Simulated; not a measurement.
Single point on CrO2

System: model CrO2 in the CdI2 structure, strained and with atoms displaced, expanded.

Computed with a development build, DFT, PBE, all-electron full-potential LAPW, scalar-relativistic, point nucleus. Brillouin zone: 3×3×2 (shift 0.0, 0.0, 0.5 mesh steps), Fermi–Dirac smearing of 0.15 eV; a denser mesh would shift the values. For a metal, stress, forces and moments on so few k-points can be far from the converged ones. No spin polarisation. With Cr in the cell, a run with spin could end lower. Atoms are numbered as listed.

Extended XYZ with forces in eV/Å (energy in eV, pressure in GPa):

```xyz
3
Lattice="2.9383 0.1124 0.0698 -1.3718 2.4264 0.0575 0.1139 0.1743 4.6228" Properties=species:S:1:pos:R:3:forces:R:3 pbc="T T T" free_energy=-32691.8544 pressure=-24.20
Cr    1.9672    1.1501    0.8230    0.1611    0.0192   -1.5608
O     2.1365    2.7776    1.9236   -0.4415   -0.3696   -1.6104
O     3.5768    2.0637    4.2998    0.2804    0.3504    3.1712
```

Stress xx yy zz yz xz xy in GPa, positive in compression: -29.39 -21.34 -21.86 -5.18 -4.68 -6.07.

Problem. Repeat with PBE (spin-polarised). Collinear spin, started from moments of 4, 0, 0 μB in the order of the atoms; one start, so the state needn't be the lowest.

Solution. Compared with PBE without spin, the pressure rises by 6.51 GPa to -17.69 GPa, and the forces move by 0.348 eV/Å (r.m.s. over the atoms). The free energy drops by 132.5 meV an atom. The total moment is 2.00 μB. The absolute moment is 2.35 μB.

Forces (eV/Å): Cr1 (0.191, 0.206, -1.267); O2 (-0.635, -0.504, -1.995); O3 (0.444, 0.298, 3.262).
